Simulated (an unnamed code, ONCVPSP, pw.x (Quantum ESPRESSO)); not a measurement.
From atom to crystal: ONCV potential for W (Z = 74)

```
Element                 : tungsten (W)
Generator               : ONCVPSP 4.0.1.1 (patched build)
Type                    : optimised norm-conserving Vanderbilt (ONCV)
Functional              : PBE
Relativity              : scalar-relativistic
Frozen core             : [Xe] 4f14
Valence charge          : 6
Reference configuration : 5d4 6s1 6p1
Partial waves           : 6s: rc 3.12 bohr, ncon 3, nbas 6, qcut 2.6 1/bohr, 1 projector; 6p: rc 4.32 bohr, ncon 4, nbas 7, qcut 2.1 1/bohr, 2 projectors, debl 1.7 Ha; 5d: rc 3.36 bohr, ncon 3, nbas 7, qcut 6 1/bohr, 2 projectors, debl 2.7 Ha
Local potential         : polynomial inside 2.54 bohr (lpopt 3, dvloc0 2 Ha)
Core correction         : polynomial model core, fcfact 0.55
```

Atomic tests: cutoffs needed: 9.9 Ha and 12 Ha (the cutoffs (Ha) at which the residual kinetic energy of the hardest occupied pseudo-wave falls to 1 and 0.1 mHa per electron); ghost test: no bound ghost flagged; no localised positive-energy state flagged; largest excitation error: -61 meV (all-electron minus pseudo) for 5d4 6s0 6p0, out of 4 test configurations.

Crystal test: fcc W in pw.x 7.5, no spin, 14³ k-points, Fermi–Dirac smearing 0.01 Ry, cutoffs 50/200 Ry. The reference is all-electron LAPW (unnamed code) with the same functional, mesh and smearing; V0 and B0 come from Birch–Murnaghan fits to the pressures at five volumes. Errors are pseudo minus all-electron; Δ is the rms difference of the E(V) curves that follow from these fits, minima aligned, over ±6 % about the mean V0. Mesh and smearing are coarse, so the numbers serve the comparison and aren't converged zero-temperature values; the lattice is a test structure that the element need not adopt.

All-electron: a0 = 4.039 Å (V0 = 16.47 Å³/atom), B0 = 280.9 GPa.

Task: How far does the potential miss the all-electron equation of state?

Result: mean pressure error (GPa): +12.47; a0 (Å): 4.094; a0 error (%): +1.37; B0 error (%): -1.2; Δ (meV/atom): 42.0. The largest radius (4.32 bohr) exceeds half the bond length (2.70 bohr), so the spheres overlap, which is one possible source of error among others. This is a poor potential for the solid.

| V (Å³/atom) | P all-electron (GPa) | P pseudo (GPa) |
| --- | --- | --- |
| 15.654 | 15.90 | 30.99 |
| 16.066 | 7.42 | 21.02 |
| 16.478 | -0.06 | 12.24 |
| 16.890 | -6.66 | 4.52 |
| 17.302 | -12.47 | -2.27 |

Task: At the middle volume, how do free energy and pressure move when the wave cutoff is lowered (ecutrho kept at four times it)?

Result:

| cutoff (Ry) | shift of F (meV/atom) | shift of P (GPa) |
| --- | --- | --- |
| 22 | +18.5 | -1.90 |
| 30 | +0.2 | -0.01 |
| 40 | +0.1 | +0.00 |

Input at the middle volume:

```
&control
  calculation='scf', prefix='x', pseudo_dir='./', outdir='./tmp', tstress=.true., disk_io='low'
/
&system
  ibrav=0, nat=1, ntyp=1, ecutwfc=50, ecutrho=200, nbnd=10,
  occupations='smearing', smearing='fd', degauss=0.01
/
&electrons
  conv_thr=1e-09, mixing_beta=0.4, electron_maxstep=70
/
ATOMIC_SPECIES
W 1.0 W.UPF
CELL_PARAMETERS angstrom
  0.00000000 2.01972156 2.01972156
  2.01972156 0.00000000 2.01972156
  2.01972156 2.01972156 0.00000000
ATOMIC_POSITIONS crystal
W 0.0000 0.0000 0.0000
K_POINTS automatic
14 14 14 0 0 0
```

```bash
pw.x < W.scf.in > W.scf.out
```

Lines of the output:

```
Message from routine setup:
     using ibrav=0 with symmetry is DISCOURAGED, use correct ibrav instead
     lattice parameter (alat)  =       5.3977  a.u.
     unit-cell volume          =     111.1991 (a.u.)^3
     number of electrons       =         6.00
     number of Kohn-Sham states=           10
     kinetic-energy cutoff     =      50.0000  Ry
     charge density cutoff     =     200.0000  Ry
     scf convergence threshold =      1.0E-09
     Exchange-correlation= PBE
     number of k points=   104  Fermi-Dirac smearing, width (Ry)=  0.0100
     iteration #  1     ecut=    50.00 Ry     beta= 0.40
     total energy              =     -24.31903616 Ry
     estimated scf accuracy    <       0.06065872 Ry
     iteration #  2     ecut=    50.00 Ry     beta= 0.40
     total energy              =     -24.31489927 Ry
     estimated scf accuracy    <       0.01127345 Ry
     iteration #  3     ecut=    50.00 Ry     beta= 0.40
     total energy              =     -24.31661536 Ry
     estimated scf accuracy    <       0.00013868 Ry
     iteration #  4     ecut=    50.00 Ry     beta= 0.40
     total energy              =     -24.31662429 Ry
     estimated scf accuracy    <       0.00001166 Ry
     iteration #  5     ecut=    50.00 Ry     beta= 0.40
     total energy              =     -24.31662627 Ry
     estimated scf accuracy    <       0.00000020 Ry
     iteration #  6     ecut=    50.00 Ry     beta= 0.40
     total energy              =     -24.31662631 Ry
     estimated scf accuracy    <       0.00000003 Ry
     iteration #  7     ecut=    50.00 Ry     beta= 0.40
     the Fermi energy is    14.7672 ev
!    total energy              =     -24.31662632 Ry
     estimated scf accuracy    <          2.7E-10 Ry
     smearing contrib. (-TS)   =      -0.00525555 Ry
     The total energy is F=E-TS. E is the sum of the following terms:
     one-electron contribution =      11.31837331 Ry
     hartree contribution      =       0.14503826 Ry
     xc contribution           =     -14.15215746 Ry
     ewald contribution        =     -21.62262488 Ry
     convergence has been achieved in   7 iterations
          total   stress  (Ry/bohr**3)                   (kbar)     P=      122.43
```

The run at the middle volume (104 k-points, 7 iterations) took about 12 s on one core of a shared host (Neoverse-N1, 64 threads, 124 GiB, load 55).
